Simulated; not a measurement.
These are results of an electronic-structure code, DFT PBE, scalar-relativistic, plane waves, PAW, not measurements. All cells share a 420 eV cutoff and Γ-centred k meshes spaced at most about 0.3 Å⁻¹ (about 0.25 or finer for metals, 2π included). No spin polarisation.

These are static total energies at zero pressure.

Compare these two cells of Ga₂B, each relaxed at this level.

1.

Space group P6/mmm (No. 191). a = 4.418 Å, b = 4.418 Å, c = 2.628 Å, α = 90.00°, β = 90.00°, γ = 120.00°
| atom | site | symmetry | x | y | z |
| --- | --- | --- | --- | --- | --- |
| Ga | 2d | -6m2 | 0.3333 | 0.6667 | 0.5000 |
| B | 1b | 6/mmm | 0.0000 | 0.0000 | 0.5000 |

2.

Space group I4_1/amd:1 (No. 141). a = 7.196 Å, b = 7.196 Å, c = 3.421 Å, α = 90.00°, β = 90.00°, γ = 90.00°
```csv
atom,site,symmetry,x,y,z
Ga,8d,.2/m.,0.0000,0.7500,0.6250
B,4a,-4m2,0.0000,0.0000,0.0000
```

Question: Which is lower in energy, and by how much?

Answer: Cell 2 is lower, by 0.40 eV/atom. Cell 1 has space group P6/mmm (No. 191), 14.8 Å³/atom and no gap on its mesh; cell 2 has space group I4_1/amd (No. 141), 14.8 Å³/atom and no gap. Counting B atoms around Ga (those within 1.25 times the shortest such distance or 1.15 times the sum of covalent radii; the shortest distance is added where it is long for a bond), cell 1 has Ga 3 from 2.6 Å and cell 2 has Ga 2. Even the lower one lies +0.55 eV/atom against the reference forms of the elements (uncorrected), so neither is stable at this level. Both come from invented guesses. The lowest form computed isn't among them: it has the anti-cadmium iodide type, space group P-3m1 (No. 164), 14.6 Å³/atom and lies 99 meV/atom below the best shown.

Cells relaxed within their symmetry can be saddle points. Some candidate types were left out of the draw beforehand, so a known form may be missing.
